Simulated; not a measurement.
The polar optical mode of CsH, worked through

These are results of DFT PBEsol, scalar-relativistic, plane waves, PAW, not measurements. Settings: 420 eV plane-wave cutoff, Γ-centred 8×8×8 mesh, fixed occupations. No spin polarisation. Phonons by linear response, acoustic sum rule imposed.

The cell is fixed (symmetry leaves no force on the atoms) and stands under -0.3 GPa:
```
CELL_PARAMETERS angstrom
0.00000 3.15870 3.15870
3.15870 0.00000 3.15870
3.15870 3.15870 0.00000
ATOMIC_POSITIONS crystal
Cs 0.00000 0.00000 0.00000
H 0.50000 0.50000 0.50000
```

The cell is the ideal cubic rocksalt prototype. Spin–orbit coupling is left out, which matters for heavy elements.

Linear response gives ν_TO = 378.6 cm⁻¹, Born charges ±1.129 e (positive on Cs) and ε∞ = 3.231. The primitive cell holds 63.031 Å³, and the masses are 132.905 and 1.008 amu.

Question: Find ν_LO and the static dielectric constant.

Answer: The long-wave field adds a restoring force: ω_LO² − ω_TO² = Z*²e²/(ε_vac ε∞ μV). In these units ν_LO² − ν_TO² = 4.92064×10⁷ Z*²/(μ V ε∞) cm⁻², with μ = m₁m₂/(m₁ + m₂) = 1.000 amu: 308029 cm⁻². So ν_LO = √(378.6² + 308029) = 671.8 cm⁻¹, and the run gives 671.9. Lyddane–Sachs–Teller then gives ε0 = ε∞ (ν_LO/ν_TO)² = 10.18, against 10.18 in the run (it forms both from the same three quantities, so the match checks the arithmetic only). Between ν_TO and ν_LO the dielectric function is negative and an undamped crystal reflects fully: a reststrahlen band from 14.9 to 26.4 μm.

Question: What do the Clausius–Mossotti polarisability and the Szigeti charge come to?

Answer: With the Lorentz local field, α = (3V/4π)(ε∞ − 1)/(ε∞ + 2) = 6.42 Å³ for the pair, and e_S = 3Z*/(ε∞ + 2) = 0.65 e. The Born charge includes the electrons' response to the dipole's own local field, and e_S takes that enhancement out. The Lorentz field assumes point-like polarisable ions, a fair picture at this small ε∞.

Question: How strongly does a slow electron couple to the LO mode?

Answer: For one isotropic parabolic band, Fröhlich's constant is α_F = (1/ε∞ − 1/ε0) √(m* Ry/ħω_LO), with Ry = 13.606 eV, ħω_LO = 83.3 meV and m* in free-electron masses: α_F = 0.2112 × 12.78 × √m* = 2.70 √m*. The band mass isn't part of this run; for m* = 0.1, 0.3 and 1 it gives 0.85, 1.48, 2.70. In weak coupling the polaron lies α_F ħω_LO below the band edge (123 meV at m* = 0.3) with a mass m*(1 + α_F/6); past α_F of about 5 or 6 that expansion fails. A semilocal functional's ε∞ tends to be too large, which taken alone lowers α_F.

Run time: the PBEsol phonon run behind this took 52 s on one thread (processor not recorded). Command: `dft run input.yaml --threads 1 --pin off --max-ram 1228MiB --backend cpu --events-out ev --progress --plain --runs-dir out`. The program was a development build.
